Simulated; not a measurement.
A sheet of HC under strain

A free-standing layer, 4 atoms in a cell of 2.533 × 2.533 Å at 120° (chair type), 2.68 Å between its outer nuclei, built from a prototype, its stability not tested in these runs. The program: PBE+D3(BJ), PAW, 420 eV, 12×12×1 mesh. It is strained by x per cent equally along both axes, atoms relaxed; y is the tensile stress along x per length. The small cell can't ripple, as a free sheet would under compression.

| x (%) | y (N/m) |
| --- | --- |
| -4.0 | -13.06 |
| -2.0 | -5.95 |
| 0.0 | -0.01 |
| 2.0 | 4.91 |
| 4.0 | ? |
| 7.0 | 13.57 |

Fit y = c1 x + c2 x² to the other rows, give the stiffness, and predict the missing row.

Least squares on the rows shown. y = 2.771 x − 0.1195 x². The stiffness C11 + C12 is 100 c1 = 277 N/m, and the parabola would peak at x = 12 %, far outside the rows, so that is no strength. At x = 4.0 the fit asked for gives 9.17 N/m. The run gave 8.94 N/m, so the fit is 0.23 N/m too high, 0.86 % of the span of the series, against an rms of 0.08 N/m on the fitted rows. With a term in x³ added, a fit to the same known rows predicts 8.93 N/m, so most of the miss is curvature that the known rows already hold.

Wall times with 4 atoms in the input, where recorded: PBE+D3(BJ) relaxation (5 runs), 4 to 5.4 s each; PBE+D3(BJ) cell relaxation, 5.5 s. They ran on one thread (processor not recorded). The times give a sense of scale, and aren't a controlled comparison. The program was a development build.
